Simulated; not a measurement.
Method: DFT PBE, scalar-relativistic, plane waves, PAW. Cutoff 420 eV, Γ-centred meshes of about 0.25 Å⁻¹ or finer for metals and 0.3 Å⁻¹ for insulators (2π included), Gaussian smearing. No spin polarisation.

This relaxed SiSbS3 cell comes from a structure search over trial cells.

Space group P-3 (No. 147). a = 6.492 Å, b = 6.492 Å, c = 7.824 Å, α = 90.00°, β = 90.00°, γ = 120.00°
```csv
atom,site,symmetry,x,y,z
Si,2c,3..,0.0000,0.0000,0.8533
Sb,2d,3..,0.6667,0.3333,0.9549
S,6g,1,0.6961,0.0209,0.7644
```

Q: Does it survive phonon and random-displacement tests?

A: As far as tested, yes. The phonons at Γ show no imaginary mode. After random moves of the atoms it relaxes back. Other q points weren't tested. The optical modes at Γ run from 31 to 571 cm⁻¹ without the long-range field that lifts LO modes in polar insulators. Around Si lie 3 S at 2.16 Å and 1 Si at 2.30 Å; around Sb lie 3 S at 2.60 Å and 3 S at 3.20 Å; around S lie 1 Si at 2.16 Å and 1 Sb at 2.60 Å.

Weakly bound directions are ill-defined at this level, which has no dispersion term. Spin–orbit coupling, which can matter for Sb, is left out.

Wall-clock times, where recorded: PBE cell relaxation (10 atoms), 22 s on one thread; PBE phonon run, 3.6 min on 3 threads. They ran on AMD EPYC 9R45 (Zen 5). This isn't a like-for-like benchmark. The hosts were shared, so the times are rough. The program was a development build.
